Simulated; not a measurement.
All numbers below come from DFT PBE, scalar-relativistic, plane waves, PAW. All cells share a 420 eV cutoff and Γ-centred k meshes spaced at most about 0.3 Å⁻¹ (about 0.25 or finer for metals, 2π included). No spin polarisation.

These are static total energies at zero pressure.

Question: Which of these relaxed structures of Sb2Te3O2 is the lowest in energy?
A. Space group P-4m2 (No. 115), tetragonal, a = 3.818 Å, c = 11.399 Å. Sb has 4 O at 2.29 Å and 4 Te at 3.34 Å; Te on a site of symmetry 2mm is surrounded by 2 Te at 3.13 Å, 4 Sb at 3.34 Å, 4 O at 3.74 Å and 4 Te at 3.82 Å; Te on a site of symmetry -4m2 has 4 Te at 3.13 Å and 4 Te at 3.82 Å; O on its first site is surrounded by 4 Sb at 2.29 Å, 4 O at 2.70 Å and 4 Te at 3.74 Å; 1 more site not described.
B. Space group P3m1 (No. 156), trigonal, a = 4.021 Å, c = 11.717 Å. Around Sb on its first site lie 1 O at 2.11 Å, 3 O at 2.41 Å and 3 Te at 3.24 Å; Sb on its second site is surrounded by 1 O at 2.19 Å, 3 O at 2.43 Å and 3 Te at 3.17 Å; Te on its first site is surrounded by 3 Sb at 3.17 Å and 3 Te at 3.24 Å; O on its first site is surrounded by 1 Sb at 2.11 Å, 3 Sb at 2.43 Å and 3 O at 2.75 Å; 3 more sites not described.

Answer: A. The other, B, lies 68 meV/atom higher. Counting Sb or Te atoms around O (for each partner element, those within 1.25 times its shortest distance or 1.15 times the sum of covalent radii, where it is the nearest in units of that sum or under 1.3; a plus sign parts groups by distance over the sum of covalent radii; a slash parts the counts of unlike sites): A has O 4; B has O 1+3/4. Both come from invented guesses. The lowest form computed isn't among them: it has space group Cm (No. 8), 33.5 Å³/atom and lies 62 meV/atom below the best shown.

Spin–orbit coupling, which can matter for Sb and Te, is left out. Cells relaxed within their symmetry can be saddle points. Some structure types and database cells were kept out of the candidates from the start, so a known form may be missing.
